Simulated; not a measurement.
Method: DFT PBE, scalar-relativistic, plane waves, PAW. Settings: cutoff 420 eV, Γ-centred meshes spaced at most about 0.3 Å⁻¹ (2π included), Gaussian smearing. No spin polarisation.

Temperature and zero-point effects are left out.

Compare these two cells of YPO4, each relaxed at this level.

A.

```
Y P O
1.0
    -2.69163    3.78856    3.62966
     2.69163   -3.78856    3.62966
     2.69163    3.78856   -3.62966
Y P O
2 2 8
Direct
  0.50000 0.50000 0.00000
  0.00000 0.50000 0.50000
  0.16650 0.91650 0.25000
  0.83350 0.08350 0.75000
  0.71466 0.20855 0.99389
  0.77586 0.19769 0.57816
  0.88047 0.80231 0.07816
  0.71466 0.72077 0.50611
  0.28534 0.27923 0.49389
  0.22414 0.80231 0.42184
  0.11953 0.19769 0.92184
  0.28534 0.79145 0.00611
```

B.

```
Y P O
1.0
    -2.45778    2.45778    3.02138
     2.45778   -2.45778    3.02138
     2.45778    2.45778   -3.02138
Y P O
1 1 4
Direct
  0.50000 0.50000 0.00000
  0.00000 0.00000 0.00000
  0.02928 0.02928 0.36105
  0.97072 0.33177 0.00000
  0.66823 0.66823 0.63895
  0.33177 0.97072 0.00000
```

Question: Which would you expect to be lower, and how large is the difference?

Answer: B is lower, by 22 meV/atom. A has space group Imma (No. 74), 12.3 Å³/atom and a gap of 4.80 eV on its mesh; B has space group I-42m (No. 121), 12.2 Å³/atom and a gap of 4.85 eV. Counting O atoms around P and Y (those within 1.25 times the shortest such distance or 1.15 times the sum of covalent radii), A has Y 6, P 4 and B has Y 8, P 4. In A, Y has 6 O at 2.27–2.36 Å; around P lie 4 O at 1.54–1.57 Å; O on its first site is surrounded by 1 P at 1.57 Å and 2 Y at 2.36 Å; 1 more site not described. In B, Y has 8 O at 2.40–2.45 Å and 2 P at 3.02 Å; around P lie 4 O at 1.55 Å and 2 Y at 3.02 Å; around O lie 1 P at 1.55 Å and 2 Y at 2.40–2.45 Å. Both come from invented guesses. The lowest form computed isn't among them: it has the zircon type, space group I4_1/amd (No. 141), 12.3 Å³/atom, is reached from a cell as deposited in COD and lies 80 meV/atom below the best shown.

Kohn–Sham gaps at this level usually fall short of measured ones. Cells relaxed within their symmetry can be saddle points. Some types were kept out of the candidates beforehand, so the set may lack a known form.
